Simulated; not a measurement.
**Trial structures of KAuF2**

KAuF2 was placed in 7 structures, borrowed from other compounds or built from prototypes, and relaxed with PBEsol and then r2SCAN+rVV10 in a plane-wave code, symmetry kept. Energies are static, from a final single point; gaps are the least over its mesh and special points. No spin polarisation and no zero-point or thermal terms; whether a cell exists isn't addressed.

```tsv
start	ends in	volume (Å³/atom)	energy, r2SCAN+rVV10 (meV/atom)	gap, r2SCAN+rVV10 (eV)	shaken (PBEsol)
AlCuO2 type (No. 166)	R-3m	20.72	0	2.97	returns (8 atoms)
GaCuS2 type (No. 122)	I-42d	19.47	335	0.70	not tested
LiGaO2 type (No. 166)	R-3m	16.39	270	0.46	not tested
MgZrN2 type (No. 141)	I4_1/amd	18.83	107	2.57	falls 112 meV
ZnSiP2 type (No. 122)	I-42d	19.47	335	0.70	not tested
LiScO2 type (No. 141)	I4_1/amd	18.83	107	2.57	falls 112 meV
NaAlTe2 type (No. 140)	I4/mcm	14.56	266	metal	falls 350 meV
```
Energies count from the lowest cell; the last column tells what a randomly displaced small cell does when relaxed without symmetry, which tests only the distortions that fit it.

Of the symmetric cells the lowest is the one started from AlCuO2 type (No. 166), which ends in R-3m (No. 166), 107 meV an atom below the next (MgZrN2 type (No. 141)). With PBEsol some shaken cells land within 15 meV an atom of the lowest symmetric one. Other structures, not tried here, could lie lower.

The start from LiScO2 type (No. 141) relaxes into the same structure as MgZrN2 type (No. 141). The start from ZnSiP2 type (No. 122) relaxes into the same structure as GaCuS2 type (No. 122). The cells shaken are PBEsol's, whose volumes can differ from those tabled by ten per cent. The falls are PBEsol's, in meV an atom on the shaken cell's own mesh; a cell that falls isn't a minimum, and its place in the table may change once it distorts.

The cells in order of energy (the first three):
- AlCuO2 type (No. 166): R-3m, 20.72 Å³ an atom. K is surrounded by 6 F at 2.56 Å; Au is surrounded by 2 F at 1.99 Å; F is surrounded by 1 Au at 1.99 Å and 3 K at 2.56 Å.
- MgZrN2 type (No. 141): I4_1/amd, 18.83 Å³ an atom. Around K lie 6 F at 2.54–2.89 Å; around Au lie 2 F at 2.02 Å; around F lie 1 Au at 2.02 Å and 3 K at 2.54–2.89 Å.
- NaAlTe2 type (No. 140): I4/mcm, 14.56 Å³ an atom. K has 8 F at 2.67 Å; Au has 8 F at 2.58–2.76 Å; F has 4 Au at 2.58–2.76 Å and 4 K at 2.67 Å.

The lowest symmetric cell:
```xyz
4
Lattice="1.8993 1.0965 6.6320 -1.8993 1.0965 6.6320 0.0000 -2.1931 6.6320" Properties=species:S:1:pos:R:3 pbc="T T T"
K     0.0000    0.0000    9.9480
Au    0.0000    0.0000    0.0000
F     0.0000    0.0000   17.9058
F     0.0000    0.0000    1.9902
```

Spin-orbit coupling is left out, which matters wherever the heavy atoms make up the band edges.

Wall time of the runs with 4 to 8 atoms in the input: r2SCAN+rVV10 single point (7 runs), 9.3 to 34 s each; r2SCAN+rVV10 relaxation (7 runs), 41 s to 2.7 min each; PBEsol relaxation (11 runs), 20 s to 9.3 min each. They ran on 2 to 4 threads of various AMD EPYC, Arm Neoverse and Intel Xeon processors. Launch command of the longest: `dft run input.yaml --threads 4 --pin off --max-ram 4608MiB --backend cpu --events-out ev --progress --plain --runs-dir out`. This isn't a like-for-like benchmark. The hosts were shared, so the times are rough. The program was a development build.
